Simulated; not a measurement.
Relaxed sheet of GdSBr:

```
CELL_PARAMETERS angstrom
4.09890 0.00000 0.00000
-2.04945 3.54976 0.00000
0.00000 0.00000 32.00000
ATOMIC_POSITIONS crystal
Gd 0.00000 0.00000 0.50680
S 0.33333 0.66667 0.54451
Br 0.66667 0.33333 0.44869
```

These are results of DFT PBE+U+D3(BJ), scalar-relativistic, plane waves, PAW, not measurements. Plane waves to 420 eV, a k mesh through Γ of 6×6×1 on the computed 3-atom cell and Gaussian smearing (0.02 eV); U_eff Gd 6.00 eV on the f shells (Löwdin-orthogonalised atomic orbitals); collinear spin with starting moments 7.7 0.0 0.0 μB. The sheet is isolated along c (Coulomb cut-off).

Atoms relax at each strain; gaps are the least on the k mesh and, where one was run, the band path; stress is positive in compression. Unstrained, the thickness is 3.067 Å; its gap was read on the k mesh alone and doesn't compare with the rows, so it is left out.

Under biaxial strain:

```
strain (%)  ΔE (meV/cell)  σxx (N/m)  σyy (N/m)      gap  thickness (Å)
        -4           77.0       2.27       2.27  3.16 eV          3.240
        -2              ?          ?          ?        ?              ?
        +2           17.7      -0.94      -0.94  3.45 eV          2.978
        +4           68.9      -1.77      -1.77  3.39 eV          2.889
        +7          203.1      -2.87      -2.87  3.27 eV          2.757
```

Task: Fill in the missing row.

Result: ΔE (meV/cell): 18.6, σxx (N/m): 1.06, σyy (N/m): 1.06, gap: 3.39 eV, thickness (Å): 3.154.

The state reached may not be the lowest one. Spin-orbit coupling is left out, which matters for the bands of heavy elements. The sheet is a generated trial structure of the 1T type, which may not exist.

The stresses at ±2 % give slopes of 50 (xx) and 50 N/m (yy), which are C11 + C12 and C22 + C12 of the sheet. The energy agrees: (ΔE₊ + ΔE₋)/(ε²·A) with A = 14.55 Å² is 100 N/m, against their sum of 100 N/m.

Wall time of the runs with 3 atoms in the input, where recorded: PBE+U+D3(BJ) cell relaxation, 14 s; PBE+U+D3(BJ) relaxation (5 runs), 30 to 43 s each. They ran on 4 threads of Arm Neoverse V1. Launch command: `dft run input.yaml --threads 4 --pin off --max-ram 10240MiB --backend cpu --events-out ev --progress --plain --runs-dir out`. Each time covers all that its run computed. The hosts were shared, and the program was a development build.
